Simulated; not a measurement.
# CaC2 (I4/mmm): other levels of theory at one geometry

One table from this session's results is given with a row withheld; the runs are named, their logs left out.

Computed with an electronic-structure code (DFT at several levels, plane waves, PAW, unless a step's input says otherwise).

## The starting structure

Symmetry: I4/mmm, No. 139, tetragonal system. Conventional cell: a = 3.890 Å, b = 3.890 Å, c = 6.392 Å, α = 90.00°, β = 90.00°, γ = 90.00°. Ca (site symmetry 4/mmm) is surrounded by 10 C at 2.57 to 2.82 Å. C (site symmetry 4mm) is surrounded by 1 C at 1.26 Å.

Structure file:

```cif
data_structure
_symmetry_space_group_name_H-M 'I4/mmm'
_symmetry_Int_Tables_number 139
_cell_length_a 3.8900
_cell_length_b 3.8900
_cell_length_c 6.3915
_cell_angle_alpha 90.000
_cell_angle_beta 90.000
_cell_angle_gamma 90.000
_cell_volume 96.72
loop_
_atom_site_label
_atom_site_type_symbol
_atom_site_symmetry_multiplicity
_atom_site_Wyckoff_symbol
_atom_site_fract_x
_atom_site_fract_y
_atom_site_fract_z
_atom_site_occupancy
Ca1 Ca 2 a 0.00000 0.00000 0.00000 1
C1 C 4 e 0.00000 0.00000 0.40140 1
```

This cell comes from an earlier session at PBE: 16.120 Å³/atom at 0.00 GPa, on a 12×12×12 mesh, mesh gap 1.36 eV.

Levels to run: PBE+SOC; r²SCAN; PBEsol; LDA; HSE06. Hardware: 2 threads of Arm Neoverse V2, shared host.

Set-up of the first run:

The input, input.yaml:

```yaml
crystal:
  lattice:
    - [-1.9450003567, 1.9450003567, 3.1957691241]
    - [1.9450003567, -1.9450003567, 3.1957691241]
    - [1.9450003567, 1.9450003567, -3.1957691241]
  atoms:
    - { symbol: Ca, position: [0.0, 0.0, 0.0] }
    - { symbol: C, position: [0.401403638, 0.401403638, 0.0] }
    - { symbol: C, position: [0.598596362, 0.598596362, 0.0] }
basis:
  ecutwfc: 420
  ecutrho_ratio: 4
kpoints:
  mp_grid: { grid: [12, 12, 12] }
hamiltonian:
  xc: pbe
scf:
  occupations: { method: gaussian, width: 0.05 }
output:
  forces: true
  stress: true
  eigenvalues: true
  populations: true
  dos: { projected: true, de: 0.02 }
  write_density: true
  write_potential: true
  elf: true
  volumetric_format: npy
magnetization:
  noncollinear: true
  spin_orbit: true
```

Command:

```
> dft run input.yaml --threads 2 --pin off --max-ram 2662MiB --backend cpu --events-out ev --progress --plain --runs-dir out
```

Among the steps run: PBE+SOC; r²SCAN; PBEsol; LDA; HSE06.

One table of the session follows, with a row left open; its other results are not shown here.

| level | gap on the mesh (eV) | pressure (GPa) |
| --- | --- | --- |
| PBE | 1.36 | 0.0 |
| LDA | ? | ? |
| PBEsol | 1.24 | -2.3 |
| PBE+SOC | 1.36 | 0.0 |
| r²SCAN | 1.68 | -1.4 |
| HSE06 | 2.64 | -1.5 |

Q: Estimate the row for LDA from the others.

The run gave: gap on the mesh (eV): 1.21; pressure (GPa): -5.3. In the column «gap on the mesh (eV)» it is the lowest.

The pressure runs from -5.3 GPa (LDA) to 0.0 GPa (PBE+SOC); a negative pressure means that level wants a smaller cell, a positive one a larger cell. The gap is widest with HSE06 (2.64 eV) and narrowest with LDA (1.21 eV). Total energies of different levels have different zeros and can't be compared.

Limits of these values: Warnings in the runs' records: stress scf threshold loose, stress exchange threshold loose.

Wall-clock times with 3 atoms in the input: LDA single point, 2.7 s; PBEsol single point, 2.7 s; r2SCAN single point, 6.9 s; HSE06 single point, 17 s; PBE single point with spin-orbit coupling, 19 s; PBE single point, 20 s. They ran on 2 threads of Arm Neoverse V2. This isn't a like-for-like benchmark. The machines were shared, so the times are rough. The program was a development build.
